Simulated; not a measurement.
An input:

```yaml
crystal:
  lattice:
    - [-1.6616024873, 1.6616024873, 1.6616024873]
    - [1.6616024873, -1.6616024873, 1.6616024873]
    - [1.6616024873, 1.6616024873, -1.6616024873]
  atoms:
    - { symbol: Nb, position: [0.0, 0.0, 0.0] }
hamiltonian:
  xc: revpbe
  pseudopotentials:
    kind: paw
    paw:
      Nb: "pseudopotentials/Nb.paw"
basis:
  ecutwfc: 420
  fft_grid_basis: typed
kpoints:
  mp_grid: { grid: [22, 22, 22], shift: [0, 0, 0] }
magnetization:
  spin_polarized: false
scf:
  occupations: { method: fermi_dirac, width: 0.1 }
```

Terminal output

```
Engine: dft, aarch64-unknown-linux-gnu
Pseudopotentials: kind: paw
Pseudopotential: Nb, paw, valence charge 13, recommended cutoff 420 eV (normal) 
Functional definition: revPBE
  parameter kappa = 1.245
  parameter beta = 0.06672455060314922
  exchange = pbe_x(kappa = kappa, mu = beta*pi^2/3)
  correlation = pbe_c(beta = beta)
Crystal: 1 atoms, lattice volume = 18.350 Å³
Basis set: ecut = 420 eV, 369 PW (Γ)
Bands: 11, of which v1, the nominal top of the filled ones, is band 7 counted from 1 (6 counted from 0)
Symmetry: 48 space group operations
Space group: Im-3m (ITA 229), of the structure as read, at distance tolerance 2.6e-5 Å
k-points: 328 of 10648
Non-local potential: Nb, projectors of the file, l = 0: 3, l = 1: 2, l = 2: 2, l = 3: 1
PAW form: soft (Blöchl's): semilocal exchange-correlation on the pseudo side does not see the compensation charge
PAW frozen core: Nb, regenerated for the run's functional, and the local potential with it (the file was generated under x = pbe(κ = 0.804, μ = 0.2195149727645171), c = pbe(β = 0.06672455060314922))
PAW one-centre angular grid: Nb, 590 points (default); XC on 64 Gauss nodes
Initial density: superposition of atomic densities (neutral atoms: chi_scale 0, normalization atom), corrected by the library's trained network
Initial wavefunctions: pseudopotential atomic-orbital guess
Functional: x = revpbe(κ = 1.245, μ = 0.2195149727645171), c = pbe(β = 0.06672455060314922)
SCF iter   1: F=—  HF=-4557.217781 eV  |F-HF|=—  |Δ(HF+E_count)|=         —  Δρ=3.54e-3  dr2=1.62e-3  ethr=1.77e-3  ⟨swp⟩=5.0  Hψ=20760  notcnv=0
SCF iter   2: F=—  HF=-4557.217639 eV  |F-HF|=—  |Δ(HF+E_count)|=   1.42e-4  Δρ=1.46e-3  dr2=1.75e-4  ethr=1.24e-5  ⟨swp⟩=2.4  Hψ=7798  notcnv=0
SCF iter   3: F=—  HF=-4557.217693 eV  |F-HF|=—  |Δ(HF+E_count)|=   5.35e-5  Δρ=4.76e-4  dr2=2.00e-5  ethr=1.35e-6  ⟨swp⟩=1.0  Hψ=3595  notcnv=0
SCF iter   4: F=—  HF=-4557.217700 eV  |F-HF|=—  |Δ(HF+E_count)|=   6.77e-6  Δρ=2.74e-5  dr2=2.43e-8  ethr=1.53e-7  ⟨swp⟩=1.8  Hψ=4241  notcnv=0
iter 5 did not close the SCF: its close was put off for the readings that it lacked (scf_convergence_deferred on its scf_iter line)
SCF iter   5: F=-4557.217700 eV  HF=-4557.217700 eV  |F-HF|=1.64e-11  |Δ(HF+E_count)|=   4.31e-8  Δρ=2.48e-6  dr2=5.08e-10  ethr=1.87e-10  ⟨swp⟩=2.0  Hψ=5782  notcnv=0
SCF iter   6: F=-4557.217700 eV  HF=-4557.217700 eV  |F-HF|=1.36e-11  |Δ(HF+E_count)|=    0.00e0  Δρ=6.94e-7  dr2=2.13e-11  ethr=3.91e-12  ⟨swp⟩=1.0  Hψ=8603  notcnv=0
SCF 1 converged in 6 iterations: F = -4557.217700 eV  dr2 = 2.13e-11
SCF converged after 6 iterations
Free energy (F): -4557.217700 eV
Harris-Foulkes:  -4557.217700 eV  (|F-HF|=1.36e-11)
Internal energy: -4557.168420 eV  (E = F + TS)
E sigma→0 (E₀):  -4557.193060 eV
Entropy (-TS):   -0.049279 eV (-49.279 meV/atom)
Fermi energy:    17.468140 eV
--- Per-component energies (eV) ---
  E_band       = -71.727570
  E_kinetic    = 394.523338
  E_local      = -703.637660  (includes V_loc(G=0)·N_el)
  E_nonlocal   = 119.190492
  E_hartree    = 219.068734
  E_xc         = -175.685091
  E_vxc        = -212.906400  (∫ρ·V_xc dr)
  E_paw        = -3078.084520  (= ΣΔE_a)
  E_vpaw       = -107.034829  (= ΣTr[D̂ρ^β])
  E_aug_tail   = 0.000006  (compensation charges beyond the density's cutoff)
  E_ewald      = -1332.481828
  E_core_change = -0.061892  (= ΣΔE_core)
  E_smearing   = -0.049279  (= −TS)
  E_closure    = 0.000000  (closes the sum)
  Σ components = -4557.217700   (vs F -4557.217700, Δ=0.00e0)
```

A run of the calculation behind this took 1.5 s of wall time on 4 threads (processor not recorded). The program was a development build.
